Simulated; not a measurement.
Polymorphs of Sn₃H

Method: DFT PBE, scalar-relativistic, plane waves, PAW. Settings: cutoff 420 eV, Γ-centred meshes spaced at most about 0.3 Å⁻¹, and about 0.25 Å⁻¹ or finer for metals (2π included), Gaussian smearing. No spin polarisation.

Energies over the elements count from the elements' standard structures at the same level (H₂ as a molecule), with no fitted energy shifts. The references include grey tin.

All energies are static (0 K, no zero-point motion). Only the structures computed here compete, so a lower one can exist. For metals, differences of a few meV/atom aren't resolved. With hydrogen, zero-point motion can shift formation energies by some tens of meV/atom.

Invented guesses were relaxed alike, and ends that match in structure were merged. ΔE counts from the first row. Coordination counts Sn atoms around H (those within 1.25 times the shortest such distance or 1.15 times the sum of covalent radii; a plus sign parts nearer from farther groups; the shortest distance is added where it is long for a bond). The ends were matched against large subsets of the Crystallography Open Database and the Materials Project, so a missing match doesn't prove that a structure is unreported.

```
#           reached from               type and space group  atoms  Å³/atom      coordination  ΔE (meV/atom)  gap on mesh (eV)  in databases
1     Mg3Zn type (P-6m2)                    P-6m2 (No. 187)      4     21.9    H 6 from 2.5 Å              0              0.00      no match
2       AlF3 type (R-3c)                     R-3c (No. 167)      8     21.8    H 6 from 2.5 Å              1              0.00      no match
3      MoF3 type (Pm-3m)         anti-ReO3, Pm-3m (No. 221)      4     25.5               H 6            115              0.00      no match
4            random cell       BiF3 (D0_3), Fm-3m (No. 225)      4     23.1  H 8+6 from 3.1 Å            131              0.00      no match
5  LiAg3 type (P6_3/mmc)  Ni3Sn (D0_19), P6_3/mmc (No. 194)      8     22.7   H 12 from 3.1 Å            169              0.00      no match
6     MnNi3 type (Pm-3m)      Cu3Au (L1_2), Pm-3m (No. 221)      4     23.1   H 12 from 3.2 Å            207              0.00      no match
7     Sb3Au type (Im-3m)                    Im-3m (No. 229)      4     26.2    H 6 from 3.0 Å            256              0.00      no match
```

The first two are tied within the noise. The first: Space group P-6m2 (No. 187), hexagonal, a = 3.345 Å, c = 9.058 Å. Sn on a site of symmetry -6m2 is surrounded by 12 Sn at 3.34–3.49 Å; Sn on a site of symmetry 3m is surrounded by 3 H at 2.52 Å and 10 Sn at 3.25–3.49 Å; around H lie 6 Sn at 2.52 Å. Its energy over the elements is +0.30 eV/atom. The separate elements lie lower, so it is unstable against them. An observed structure of this formula, if there is one, may be missing.

```
CELL_PARAMETERS angstrom
3.34468 0.00000 0.00000
-1.67234 2.89658 0.00000
0.00000 0.00000 9.05803
ATOMIC_POSITIONS crystal
Sn 0.00000 0.00000 0.00000
Sn 0.66667 0.33333 0.67960
Sn 0.66667 0.33333 0.32040
H 0.00000 0.00000 0.50000
```

The second: Space group R-3c (No. 167), trigonal, a = 6.124 Å, c = 16.084 Å. Around Sn lie 2 H at 2.49 Å; H is surrounded by 6 Sn at 2.49 Å. Counting Sn atoms around H, the first and the second both have H 6 from 2.5 Å. Cells relaxed within their symmetry can be saddle points.
